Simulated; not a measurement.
Theory: DFT PBE, scalar-relativistic, plane waves, PAW. Cutoff 420 eV, Γ-centred meshes of about 0.25 Å⁻¹ or finer for metals and 0.3 Å⁻¹ for insulators (2π included), Gaussian smearing. No spin polarisation.

All energies are static (0 K, no zero-point motion).

Two relaxed structures of HfB₅C₂:

1.

```xyz
8
Lattice="-1.5274 3.2299 3.8838 1.5274 -3.2299 3.8838 1.5274 3.2299 -3.8838" Properties=species:S:1:pos:R:3 pbc="T T T"
Hf    0.0000    0.0000    0.0000
B     0.0000    0.0000    3.8838
B     1.5274    1.6324   -1.5358
B     0.0000    1.5975    5.4195
B     0.0000    1.5975    2.3480
B     1.5274    1.6324    1.5358
C     1.5274    1.7948    0.0000
C     0.0000    1.4351    3.8838
```

2.

```xyz
8
Lattice="2.8802 0.0000 0.0000 0.0000 2.8802 0.0000 0.0000 0.0000 7.7682" Properties=species:S:1:pos:R:3 pbc="T T T"
Hf    1.4401    1.4401    5.2526
B     0.0000    0.0000    6.6216
B     1.4401    0.0000    3.1848
B     0.0000    1.4401    3.1848
B     1.4401    0.0000    7.6500
B     0.0000    1.4401    7.6500
C     1.4401    1.4401    0.7825
C     1.4401    1.4401    2.2815
```

Question: Which would you expect to be lower, and how large is the difference?

Answer: Cell 1 is lower, by 15 meV/atom. Cell 1 has space group Immm (No. 71), 9.6 Å³/atom and no gap on its mesh; cell 2 has space group P4mm (No. 99), 8.1 Å³/atom and no gap. Counting B or Hf atoms around C (for each partner element, those within 1.25 times its shortest distance or 1.15 times the sum of covalent radii, where it is the nearest in units of that sum or under 1.3; a slash parts the counts of unlike sites), cell 1 has C 5 and cell 2 has C 4/5. Cell 1 holds B–B chains (shortest 1.73 Å); cell 2 holds B–B nets (shortest 1.77 Å) and C–C pairs (shortest 1.50 Å). The lower one is the more open, so pressure narrows the difference. Even the lower one lies +0.21 eV/atom against the reference forms of the elements (uncorrected), so neither is stable at this level. Both come from trial cells of a structure search, whose lowest cell (Cm, 8.0 Å³/atom) lies 33 meV/atom below the lower of the two.

For metals, differences of a few meV/atom aren't resolved. Spin–orbit coupling, which can matter for Hf, is left out. With atoms moved at random, cell 1 (by 25 meV/atom) fell into a lower structure. Cell 2 had no clear such test and can be a saddle point. Some candidate types were left out of the draw beforehand, so a known form may be missing.

Time and hardware: 3 of the runs behind this (PBE cell relaxation; inputs of 8 atoms) took 21 to 65 s of wall time each, on one thread of AMD EPYC 9R45 (Zen 5). Launch command: `dft run input.yaml --threads 1 --pin off --max-ram 2560MiB --backend cpu --events-out ev --progress --plain --runs-dir out`. The hosts were shared, so the times are rough. The program was a development build.
